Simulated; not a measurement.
CuO:

```xyz
2
Lattice="0.0000 2.3273 2.3273 2.3273 0.0000 2.3273 2.3273 2.3273 0.0000" Properties=species:S:1:pos:R:3 pbc="T T T"
Cu    0.0000    0.0000    0.0000
O     1.1636    1.1636    1.1636
```

Measurements of this composition are mostly on another form, of space group No. 15.

Base run:

- Program: an electronic-structure code
- Functional: PBE
- Potentials or basis: built-in PAW
- Cutoff: 250 eV
- Density cutoff: 1000 eV
- k mesh: 10 × 10 × 10
- Occupations: fermi-dirac, width 0.05 eV
- Spin: no spin polarisation

Its results: band gap on the k mesh none (metal or under the smearing width); pressure -17.6 GPa.

Question: After a change of settings the same cell gave: band gap on the k mesh none (metal or under the smearing width); pressure -9.6 GPa. Which change was it?
A. functional from PBE to LDA; cutoff from 250 eV to 420 eV (not typed: the program's choice for these potentials); hubbard terms from none to Cu d U = 5.3 eV; hubbard projectors from none to ortho-atomic (the default)
B. functional from PBE to r2SCAN; cutoff from 250 eV to 500 eV (not typed: the program's choice for these potentials); hubbard terms from none to Cu d U = 4.5 eV; hubbard projectors from none to ortho-atomic (the default)
C. cutoff from 250 eV to 800 eV; density cutoff from 1000 eV to 3200 eV
D. functional from PBE to PBEsol; cutoff from 250 eV to 420 eV (not typed: the program's choice for these potentials); hubbard terms from none to Cu d U = 4.5 eV; hubbard projectors from none to ortho-atomic (the default)

Answer: C.

Caveats: an odd number of electrons without spin polarisation forces a metal; a magnetic or distorted state may lie lower; the run has no spin polarisation; semilocal functionals often make such compounds metallic where correlation or magnetic order opens a gap, which also shifts bond lengths; so large a pressure means that the cell lies far from this level's equilibrium, or that cutoff or potentials fall short (some runs); the pressure holds a Pulay correction of +143.6 GPa for the finite cutoff (some runs); the cutoff lies under the one recommended for these potentials (some runs).

Wall times with 2 atoms in the input: PBE single point (3 runs), 0.87 to 2.4 s each; LDA+U band structure, 3.6 s; PBEsol+U band structure, 3.7 s; r2SCAN+U band structure, 6.3 s. They ran on 2 threads of Arm Neoverse V1. Launch command: `dft run input.yaml --threads 2 --pin off --max-ram 5632MiB --backend cpu --events-out ev --progress --plain --runs-dir out`. This isn't a like-for-like benchmark. The hosts were shared, so the times are rough. The program was a development build.
